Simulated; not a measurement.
Calculated with an electronic-structure code (gas phase, PBE0-D4/def2-TZVP geometries, no zero-point term in ΔE). CBS: MP2 limit from def2 TZ/QZ plus the TZ coupled-cluster correction, frozen cores. DFT in def2-TZVPP. B3LYP here is the variant with VWN-RPA as its local correlation; programs differ in this. HSE06 is defined as in plane-wave codes. Scalar relativity is left out up to krypton. Each species was taken in one conformer, which may not be the lowest.

`[NH2][Zn][AlH][F]` + `N=C(N)O` → `[NH2][Zn][OH]` + `N=[C](N)[AlH][F]`  (formal exchange of groups at a Zn–Al bond)

(1) Is it downhill or uphill in electronic energy at CCSD(T)/CBS, and by how much? (An estimate is asked.)

(2) What do these levels give: B3LYP-D4, r2SCANh-D4, HSE06-D4, ωB97M-V, B2PLYP, revPBE, r2SCAN, PBE0, r2SCAN0, CCSD(T)/def2-SVP, SCS-MP2/def2-TZVPP, CCSD/CBS(def2)? (Best estimate.)

Largest T1 diagnostic among the species: 0.017.

Answers

(1) The program gave: Downhill: ΔE = -5.5 kcal/mol.

(2) Computed: B3LYP-D4 -2.4, r2SCANh-D4 -1.0, HSE06-D4 0.8, ωB97M-V -1.6, B2PLYP -3.9, revPBE -0.8, r2SCAN -1.6, PBE0 1.3, r2SCAN0 0.1, CCSD(T)/def2-SVP 2.4, SCS-MP2/def2-TZVPP -6.3, CCSD/CBS(def2) -4.6 kcal/mol.

At CCSD(T), def2-SVP lies +7.9 kcal/mol from the extrapolated value and def2-TZVPP +1.2 kcal/mol. In def2-TZVPP, CCSD(T) changes the Hartree–Fock value by −7.3 kcal/mol (the triples alone add −0.9 kcal/mol) and MP2 by −10.1 kcal/mol. The D4 term adds −0.8 kcal/mol with B3LYP and −0.4 kcal/mol with PBE0; it sums over pairs of atoms, weighted by their polarisabilities, and B3LYP, whose exchange is more repulsive, gets the larger term.

Wall-clock times of runs on species here (6 to 9 atoms): PBE0-D4/def2-TZVPP single point (4 runs), 2 to 5.5 s each; r2SCANh-D4/def2-TZVPP single point (4 runs), 3.5 to 8.5 s each; wB97M-V/def2-TZVPP single point (4 runs), 8 to 18 s each; PBE0-D4/def2-TZVP vibrational analysis (4 runs), 64 s to 3.1 min each. They ran on 2 to 4 threads of Arm Neoverse V1 or Arm Neoverse V2 (where recorded). Some hosts were shared, so the times are rough. The program was a development build.
